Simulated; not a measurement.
## MoSi2-type YSi2

Level of theory: DFT, PBE, scalar-relativistic, no spin polarisation; plane waves to 420 eV with PAW datasets, 14×14×14 k-mesh, Gaussian smearing of 0.05 eV; PAW files: the program's generated set soft_2.

```xyz
3
Lattice="-1.6964 1.6964 4.9780 1.6964 -1.6964 4.9780 1.6964 1.6964 -4.9780" Properties=species:S:1:pos:R:3 pbc="T T T"
Y     0.0000    0.0000    0.0000
Si    0.0000    0.0000    2.9498
Si    0.0000    0.0000    7.0062
```

The start was a prototype's sites filled with these elements. The Crystallography Open Database lists the compound in space group P6/mmm, so this is a trial structure.

The cell is relaxed to zero pressure at this level.

Path: Γ–X–P–N–Γ–M–S | S0–Γ | X–R | G–M, with Γ = (0.000, 0.000, 0.000), X = (0.000, 0.000, 0.500), P = (0.250, 0.250, 0.250), N = (0.000, 0.500, 0.000), M = (0.500, 0.500, -0.500), S = (0.279, 0.721, -0.279), S0 = (-0.279, 0.279, 0.279), R = (-0.058, 0.058, 0.500), G = (0.500, 0.500, -0.058) in reciprocal vectors of the calculation's cell.

**Question.** Is it a metal or an insulator, and if it has a gap, where are the band edges on this path?

**Answer.** A metal: bands cross the Fermi level.

Bands as a text map, energy in eV from the Fermi level (dashes), each leg drawn with the same width:
```
  4.86 |*     *      **     **  *  **********        ****  *       ** *    **
  4.57 |***          **    * **   ****  *  ***  **  *  *****              ***
  4.29 |  **        ** *  * *  *** *  *   *   *** ** *   *           *   *   
  4.00 |    *      **   **   ***  *      *       ***     *           *       
  3.71 | *   *    *        ***  ***    ***    *** ***   *                 *  
  3.43 |  ** ** **      * *   *    *   *      *  *    **     **********  *   
  3.14 |      ***        *       *   ** * *  * **    *  * * ******    *      
  2.86 |*   *                * *    *    *  * *  *  * *    *               * 
  2.57 |     *                  *         ****   ***   *               *   **
  2.29 | **                 ** **               * **    *               *    
  2.00 |                      *  **                   *  *                *  
  1.71 |                           *       *   *    *     *             *   *
  1.43 |*     *          * **       **    * *        *     *           * * * 
  1.14 |   * ****       * *           *       *     *       ******       *   
  0.86 |    *    **       ** **        ***        ** *            *****  **  
  0.57 |   *   **  *   * *  *                *   *          *********   * *  
  0.29 |  *      ** **  *      *                *     *              * * **  
  0.00 |**--*------*--**---*-----****-------*-******----****----------***----
 -0.29 |            ***     *** *    ****     **    *  *              *    * 
 -0.57 |          **       *   * *       ***** *     * *             *      *
 -0.86 |       ***     *  *       *    *****          * *   *********      **
 -1.14 |*                          ****  *      *        ***               * 
 -1.43 | *   **          **             *                 *                  
 -1.71 | *              *          *        *    *                    *   *  
 -2.00 |  *  *         **      **      *          **                         
 -2.29 |   ** *    ****  *    *  *                  * ** *                *  
 -2.57 |  * *   ***      ** **    *   *      *       *                   *   
 -2.86 |  *    *           *      *                   * *   **********       
        Γ      X      P      N      Γ      M      SS       ΓX      RG       M
```

The calculation's cell holds 19 valence electrons, an odd number. Without magnetic order each band takes two, so one stays part-filled and the crystal must be a metal. (Only strong correlation, outside this picture, could make a Mott insulator of it.)

Run time: 36 s on 2 threads of Arm Neoverse V2 (shared host), peak memory 0.76 GiB.

Spin polarisation wasn't tried.
